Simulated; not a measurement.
Input

```yaml
crystal:
  lattice:
    - [8.2941704965, 0.0, 0.0]
    - [0.0, 8.2941704965, 0.0]
    - [0.0, 0.0, 8.2941704965]
  atoms:
    - { symbol: K, position: [0.0, 0.0, 0.0] }
    - { symbol: K, position: [0.5, 0.5, 0.5] }
    - { symbol: K, position: [0.25, 0.0, 0.5] }
    - { symbol: K, position: [0.75, 0.0, 0.5] }
    - { symbol: K, position: [0.5, 0.25, 0.0] }
    - { symbol: K, position: [0.5, 0.75, 0.0] }
    - { symbol: K, position: [0.0, 0.5, 0.25] }
    - { symbol: K, position: [0.0, 0.5, 0.75] }
hamiltonian:
  xc: revpbe
  pseudopotentials:
    kind: paw
    paw:
      K: "pseudopotentials/K.paw"
basis:
  ecutwfc: 420
  fft_grid_basis: typed
kpoints:
  mp_grid: { grid: [3, 3, 3], shift: [0, 0, 0] }
magnetization:
  spin_polarized: false
scf:
  occupations: { method: fermi_dirac, width: 0.1 }
relax:
  max_steps: 60
  f_tol: 0.01
  cell: {}
output:
  write_density: true
  write_potential: true
  elf: true
  volumetric_format: npy
```

and its output:

```
Engine: dft, aarch64-unknown-linux-gnu
Pseudopotentials: kind: paw
Pseudopotential: K, paw, valence charge 9, recommended cutoff 420 eV (normal) 
Functional definition: revPBE
  parameter kappa = 1.245
  parameter beta = 0.06672455060314922
  exchange = pbe_x(kappa = kappa, mu = beta*pi^2/3)
  correlation = pbe_c(beta = beta)
Crystal: 8 atoms, lattice volume = 570.583 Å³
Basis set: ecut = 420 eV, 11075 PW (Γ), exchange–correlation on 120×120×120 points (8 copies of the dense FFT grid, shifted against one another)
Bands: 44, of which v1, the nominal top of the filled ones, is band 36 counted from 1 (35 counted from 0)
Symmetry: 48 space group operations
Space group: Pm-3n (ITA 223), of the structure as read, at distance tolerance 8.3e-5 Å
k-points: 4 of 27
Non-local potential: K, projectors of the file, l = 0: 3, l = 1: 2, l = 2: 2
PAW form: soft (Blöchl's): semilocal exchange-correlation on the pseudo side does not see the compensation charge
PAW frozen core: K, regenerated for the run's functional, and the local potential with it (the file was generated under x = pbe(κ = 0.804, μ = 0.2195149727645171), c = pbe(β = 0.06672455060314922))
PAW one-centre angular grid: K, 110 points (default); XC on 64 Gauss nodes
Initial density: superposition of atomic densities (neutral atoms: chi_scale 0, normalization atom), corrected by the library's trained network
Initial wavefunctions: pseudopotential atomic-orbital guess
Functional: x = revpbe(κ = 1.245, μ = 0.2195149727645171), c = pbe(β = 0.06672455060314922)
SCF iter   1: F=—  HF=-12326.917791 eV  |F-HF|=—  |Δ(HF+E_count)|=         —  Δρ=1.25e-3  dr2=5.66e-3  ethr=1.77e-3  ⟨swp⟩=12.0  Hψ=893  notcnv=0
SCF iter   2: F=—  HF=-12326.919771 eV  |F-HF|=—  |Δ(HF+E_count)|=   1.98e-3  Δρ=7.17e-4  dr2=2.08e-3  ethr=7.86e-6  ⟨swp⟩=3.2  Hψ=359  notcnv=0
SCF iter   3: F=—  HF=-12326.921095 eV  |F-HF|=—  |Δ(HF+E_count)|=   1.32e-3  Δρ=1.04e-4  dr2=1.36e-4  ethr=2.90e-6  ⟨swp⟩=3.0  Hψ=351  notcnv=0
SCF iter   4: F=—  HF=-12326.921178 eV  |F-HF|=—  |Δ(HF+E_count)|=   8.37e-5  Δρ=4.27e-5  dr2=3.18e-5  ethr=1.89e-7  ⟨swp⟩=2.0  Hψ=203  notcnv=0
SCF iter   5: F=—  HF=-12326.921131 eV  |F-HF|=—  |Δ(HF+E_count)|=   4.72e-5  Δρ=1.58e-5  dr2=2.79e-6  ethr=4.41e-8  ⟨swp⟩=2.8  Hψ=292  notcnv=0
SCF iter   6: F=—  HF=-12326.921132 eV  |F-HF|=—  |Δ(HF+E_count)|=   9.02e-7  Δρ=3.91e-6  dr2=2.28e-7  ethr=3.88e-9  ⟨swp⟩=2.0  Hψ=197  notcnv=0
SCF iter   7: F=-12326.921132 eV  HF=-12326.921132 eV  |F-HF|=1.64e-8  |Δ(HF+E_count)|=   9.72e-8  Δρ=1.23e-6  dr2=1.81e-8  ethr=1.39e-10  ⟨swp⟩=9.2  Hψ=1065  notcnv=0
SCF 1 converged in 7 iterations: F = -12326.921132 eV  dr2 = 1.81e-8
...
  E_nonlocal   = 97.887531
  E_hartree    = 2231.453468
  E_xc         = -1074.436814
  E_vxc        = -1305.614135  (∫ρ·V_xc dr)
  E_paw        = -6274.562740  (= ΣΔE_a)
  E_vpaw       = -227.349999  (= ΣTr[D̂ρ^β])
  E_aug_tail   = -0.000028  (compensation charges beyond the density's cutoff)
  E_ewald      = -3109.056681
  E_core_change = -0.288763  (= ΣΔE_core)
  E_smearing   = -0.259745  (= −TS)
  E_closure    = 0.000000  (closes the sum)
  Σ components = -12327.025380   (vs F -12327.025380, Δ=0.00e0)
--- Forces (eV/Å), atoms counted from 1 ---
  atom   1  K     -0.00000000     0.00000000     0.00000000
  atom   2  K      0.00000000    -0.00000000    -0.00000000
  atom   3  K     -0.00000000    -0.00000000    -0.00000000
  atom   4  K      0.00000000     0.00000000     0.00000000
  atom   5  K      0.00000000    -0.00000000    -0.00000000
  atom   6  K     -0.00000000     0.00000000     0.00000000
  atom   7  K     -0.00000000    -0.00000000     0.00000000
  atom   8  K      0.00000000     0.00000000    -0.00000000
  max |Σ_I F_I| component: 8.58e-20 eV/Å
--- Stress (GPa, compression-positive) ---
        0.006984      -0.000000       0.000000
       -0.000000       0.006984       0.000000
        0.000000       0.000000       0.006984
  P = ⅓ Tr σ = 0.0070 GPa (0.070 kbar)
--- Band table (eV) ---
  k-point 0: bands = ["-30.7951", "-30.7942", "-30.7942", "-30.7906", "-30.7906", "-30.7906", "-30.7890", "-30.7887", "-14.2951", "-14.2951", "-14.2901", "-14.2503", "-14.2503", "-14.2503", "-14.2418", "-14.2418", "-14.2418", "-14.2242", "-14.2242", "-14.2242", "-14.2210", "-14.2210", "-14.2210", "-14.2193", "-14.2193", "-14.2193", "-14.2191", "-14.2191", "-14.2191", "-14.2135", "-14.2135", "-14.2135", "-0.5189", "1.5100", "1.5100", "1.5228", "1.6265", "1.6265", "1.6265", "3.0749", "3.0749", "3.0749", "3.1141", "3.1141"]
  k-point 1: bands = ["-30.7948", "-30.7944", "-30.7935", "-30.7916", "-30.7906", "-30.7906", "-30.7889", "-30.7888", "-14.2952", "-14.2936", "-14.2743", "-14.2495", "-14.2495", "-14.2436", "-14.2436", "-14.2417", "-14.2376", "-14.2340", "-14.2258", "-14.2258", "-14.2242", "-14.2241", "-14.2234", "-14.2218", "-14.2218", "-14.2218", "-14.2184", "-14.2184", "-14.2161", "-14.2161", "-14.2139", "-14.2139", "-0.2676", "0.4563", "1.7441", "1.7479", "1.8032", "1.8032", "2.3237", "2.3237", "2.3911", "2.4061", "2.9257", "3.2345"]
  k-point 2: bands = ["-30.7945", "-30.7937", "-30.7934", "-30.7916", "-30.7916", "-30.7906", "-30.7889", "-30.7888", "-14.2952", "-14.2763", "-14.2743", "-14.2479", "-14.2455", "-14.2440", "-14.2420", "-14.2382", "-14.2381", "-14.2352", "-14.2326", "-14.2299", "-14.2277", "-14.2270", "-14.2221", "-14.2216", "-14.2215", "-14.2211", "-14.2208", "-14.2206", "-14.2197", "-14.2173", "-14.2154", "-14.2143", "-0.0208", "0.6892", "0.6893", "1.3566", "1.9716", "1.9793", "2.4463", "2.5315", "2.5342", "2.6333", "3.0061", "3.0351"]
  k-point 3: bands = ["-30.7937", "-30.7934", "-30.7934", "-30.7916", "-30.7916", "-30.7916", "-30.7889", "-30.7889", "-14.2769", "-14.2769", "-14.2754", "-14.2450", "-14.2450", "-14.2427", "-14.2401", "-14.2373", "-14.2373", "-14.2356", "-14.2333", "-14.2333", "-14.2304", "-14.2277", "-14.2246", "-14.2246", "-14.2225", "-14.2225", "-14.2205", "-14.2199", "-14.2199", "-14.2195", "-14.2190", "-14.2190", "0.2212", "0.9159", "0.9176", "0.9176", "1.5648", "1.5698", "1.5698", "2.1640", "3.1928", "3.1928", "3.2114", "3.5473"]
--- Relaxed structure (4 steps of the walk, 4 accepted, 1 SCFs on fresh bases) ---
  F+E_penalty+E_count = -12327.02537995 eV   max|allowed force component| = 2.807e-19 eV/Å   (the final SCF, on the basis selected at the relaxed cell)
  cell:  # Å, volume = 646.9230 Å³
    - [8.64870065141291, 5.0555661040164934e-33, -1.2839532962581574e-34]
    - [5.440752092893941e-33, 8.64870065141291, -3.209883240645393e-34]
    - [-2.5679065925163148e-34, -3.209883240645393e-34, 8.64870065141291]
  atoms:
    - { symbol: K, position: [2.733504379410455e-35, -2.1518634765847393e-35, -3.6602937906868415e-36] }
    - { symbol: K, position: [0.5, 0.5, 0.5] }
    - { symbol: K, position: [0.25, 3.500616544784399e-36, 0.5] }
    - { symbol: K, position: [0.75, 4.983536292973092e-35, 0.5] }
    - { symbol: K, position: [0.5, 0.25, 1.6440142477529904e-37] }
    - { symbol: K, position: [0.5, 0.75, 3.6111623304091745e-36] }
    - { symbol: K, position: [-1.6528012204565094e-35, 0.5, 0.25] }
    - { symbol: K, position: [-4.462364879719901e-35, 0.5, 0.75] }
```

Launched by

```sh
dft run input.yaml --threads 4 --pin off --max-ram 8192MiB --backend cpu --events-out ev --progress --plain --runs-dir out
```

On 4 threads of Arm Neoverse V1 (shared host) this took about 9.8 s of wall time and 35 s of CPU time, with 0.87 GiB at the peak.
